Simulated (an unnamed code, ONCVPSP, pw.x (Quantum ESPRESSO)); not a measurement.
## O: does the ONCV potential hold in the solid?

- Element: O
- Generator: ONCVPSP 4.0.1.1 (patched build)
- Type: optimised norm-conserving Vanderbilt (ONCV)
- Functional: LDA (Perdew-Wang 92)
- Relativity: scalar-relativistic
- Frozen core: [He]
- Valence charge: 6
- Reference configuration: 2s2 2p4
- Partial waves: 2s: rc 0.70 bohr, ncon 4, nbas 8, qcut 11.9 1/bohr, local; 2p: rc 2.00 bohr, ncon 4, nbas 9, qcut 7.6 1/bohr, 3 projectors, debl 3.2 Ha; d scattering state at 0.18 Ha: rc 1.60 bohr, ncon 5, nbas 8, qcut 6.3 1/bohr, 2 projectors, debl 2.5 Ha
- Local potential: the s channel
- Core correction: Teter function, parameters optimised by the program

Crystal test: fcc O in pw.x 7.5, no spin, 18³ k-points, Fermi–Dirac smearing 0.01 Ry, cutoffs 130/520 Ry. The reference is all-electron LAPW (unnamed code) with the same functional, mesh and smearing; V0 and B0 come from Birch–Murnaghan fits to the pressures at five volumes. Errors are pseudo minus all-electron; Δ is the rms difference of the E(V) curves that follow from these fits, minima aligned, over ±6 % about the mean V0. Mesh and smearing are coarse, so the numbers serve the comparison and aren't converged zero-temperature values; the lattice is a test structure that the element need not adopt. Spin polarisation is left out.

| V (Å³/atom) | P all-electron (GPa) | P pseudo (GPa) |
| --- | --- | --- |
| 6.852 | 11.85 | 16.23 |
| 7.033 | 5.78 | 9.74 |
| 7.213 | 0.50 | 4.10 |
| 7.393 | -4.09 | -0.82 |
| 7.574 | -8.08 | -5.10 |

All-electron: a0 = 3.070 Å (V0 = 7.23 Å³/atom), B0 = 194.3 GPa.

Pseudopotential: mean pressure error (GPa): +3.63; a0 (Å): 3.088; a0 error (%): +0.59; B0 error (%): -1.3; Δ (meV/atom): 5.5. This is a poor potential for the solid.

Problem. At the middle volume, how do free energy and pressure move when the wave cutoff is lowered (ecutrho kept at four times it)?

Solution.

```
cutoff (Ry)  shift of F (meV/atom)  shift of P (GPa)
         58                 +694.5            -44.72
         78                 +131.0            -13.77
        104                   +7.8             -1.54
```

Input at the middle volume:

```
&control
  calculation='scf', prefix='x', pseudo_dir='./', outdir='./tmp', tstress=.true., disk_io='none'
/
&system
  ibrav=0, nat=1, ntyp=1, ecutwfc=130, ecutrho=520, nbnd=10,
  occupations='smearing', smearing='fd', degauss=0.01
/
&electrons
  conv_thr=1e-09, mixing_beta=0.4, electron_maxstep=70
/
ATOMIC_SPECIES
O 1.0 O.UPF
CELL_PARAMETERS angstrom
  0.00000000 1.53354072 1.53354072
  1.53354072 0.00000000 1.53354072
  1.53354072 1.53354072 0.00000000
ATOMIC_POSITIONS crystal
O 0.0000 0.0000 0.0000
K_POINTS automatic
18 18 18 0 0 0
```

```bash
pw.x < O.scf.in > O.scf.out
```

Lines of the output:

```
Message from routine setup:
     using ibrav=0 with symmetry is DISCOURAGED, use correct ibrav instead
     lattice parameter (alat)  =       4.0984  a.u.
     unit-cell volume          =      48.6757 (a.u.)^3
     number of electrons       =         6.00
     number of Kohn-Sham states=           10
     kinetic-energy cutoff     =     130.0000  Ry
     charge density cutoff     =     520.0000  Ry
     scf convergence threshold =      1.0E-09
     Exchange-correlation= SLA  PW   NOGX NOGC
     number of k points=   195  Fermi-Dirac smearing, width (Ry)=  0.0100
     iteration #  1     ecut=   130.00 Ry     beta= 0.40
     total energy              =     -31.30527271 Ry
     estimated scf accuracy    <       0.00011837 Ry
     iteration #  2     ecut=   130.00 Ry     beta= 0.40
     total energy              =     -31.30527688 Ry
     estimated scf accuracy    <       0.00002230 Ry
     iteration #  3     ecut=   130.00 Ry     beta= 0.40
     total energy              =     -31.30528009 Ry
     estimated scf accuracy    <       0.00000132 Ry
     iteration #  4     ecut=   130.00 Ry     beta= 0.40
     total energy              =     -31.30528014 Ry
     estimated scf accuracy    <          2.1E-09 Ry
     iteration #  5     ecut=   130.00 Ry     beta= 0.40
     the Fermi energy is     6.5535 ev
!    total energy              =     -31.30528014 Ry
     estimated scf accuracy    <          1.7E-10 Ry
     smearing contrib. (-TS)   =      -0.00471306 Ry
     The total energy is F=E-TS. E is the sum of the following terms:
     one-electron contribution =       0.19766709 Ry
     hartree contribution      =       3.91354657 Ry
     xc contribution           =      -6.93410103 Ry
     ewald contribution        =     -28.47767971 Ry
     convergence has been achieved in   5 iterations
          total   stress  (Ry/bohr**3)                   (kbar)     P=       40.96
     Message from routine punch:
     Nothing written, as per user request (disk_io='none')
```

The run at the middle volume (195 k-points, 5 iterations) took about 39 s on one core of a shared host (Neoverse-N1, 64 threads, 124 GiB, load 55).
